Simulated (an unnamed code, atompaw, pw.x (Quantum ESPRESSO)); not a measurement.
**antimony (Sb): does the PAW (atompaw) potential hold in the solid?**

Sb (Z = 51), PAW, made with atompaw 4.2.0.5 (PBEsol, scalar-relativistic). Core [Kr] 4d10, reference 5s2 5p3. Waves: 5s (bound): rc 3.34 bohr; 5s channel at 2.65 Ry: rc 3.34 bohr; 5p (bound): rc 3.34 bohr; 5p channel at 3.65 Ry: rc 3.34 bohr. Local part: bessel scheme, radius 2.38 bohr. Core correction: smooth core density matched at 2.56 bohr. Augmentation charge: besselshape compensation charge, radius 2.80 bohr; PAW radius 3.34 bohr; waves and projectors: custom rrkj vanderbiltortho.

Atomic tests: cutoffs needed: 6 Ry and 8 Ry (the cutoffs (Ry, on a coarse ladder) from which the occupation-weighted sum of valence levels, in a spherical-Bessel basis at the reference potential, stays within 10 and 1 mRy of its value at 400 Ry); ghost test: no extra level below or beside the all-electron valence levels (s, p, d, f tested) (spherical-Bessel basis up to 400 Ry, 20 bohr box); lowest eigenvalue of the overlap operator: 0.28 (s channel).

Crystal test: bcc Sb in pw.x 7.5, no spin, 12³ k-points, Fermi–Dirac smearing 0.01 Ry, cutoffs 40/400 Ry. The reference is all-electron LAPW (unnamed code) with the same functional, mesh and smearing; V0 and B0 come from Birch–Murnaghan fits to the pressures at five volumes. Errors are pseudo minus all-electron; Δ is the rms difference of the E(V) curves that follow from these fits, minima aligned, over ±6 % about the mean V0. Mesh and smearing are coarse, so the numbers serve the comparison and aren't converged zero-temperature values; the lattice is a test structure that the element need not adopt.

All-electron: a0 = 3.732 Å (V0 = 25.99 Å³/atom), B0 = 69.6 GPa.

Question: How far does the potential miss the all-electron equation of state?

Answer: mean pressure error (GPa): -11.78. The pressure does not cross zero within the volumes sampled, so no fit is given. The largest radius (3.34 bohr) exceeds half the bond length (3.05 bohr), so the spheres overlap, which is one possible source of error among others. This is a poor potential for the solid.

| V (Å³/atom) | P all-electron (GPa) | P pseudo (GPa) |
| --- | --- | --- |
| 24.649 | 4.16 | -9.86 |
| 25.297 | 1.99 | -10.79 |
| 25.946 | 0.11 | -11.56 |
| 26.595 | -1.53 | -12.21 |
| 27.243 | -2.95 | -12.74 |

Question: At the middle volume, how do free energy and pressure move when the wave cutoff is lowered (ecutrho held at 400 Ry)?

Answer:

```csv
cutoff (Ry),shift of F (meV/atom),shift of P (GPa)
18,+0.3,-0.01
24,+0.1,-0.00
32,+0.0,-0.00
```

The run at the middle volume (72 k-points, 6 iterations) took about 7.1 s on one core of a shared host (Intel(R) Xeon(R) Platinum 8488C, 96 threads, 744 GiB, load 73).
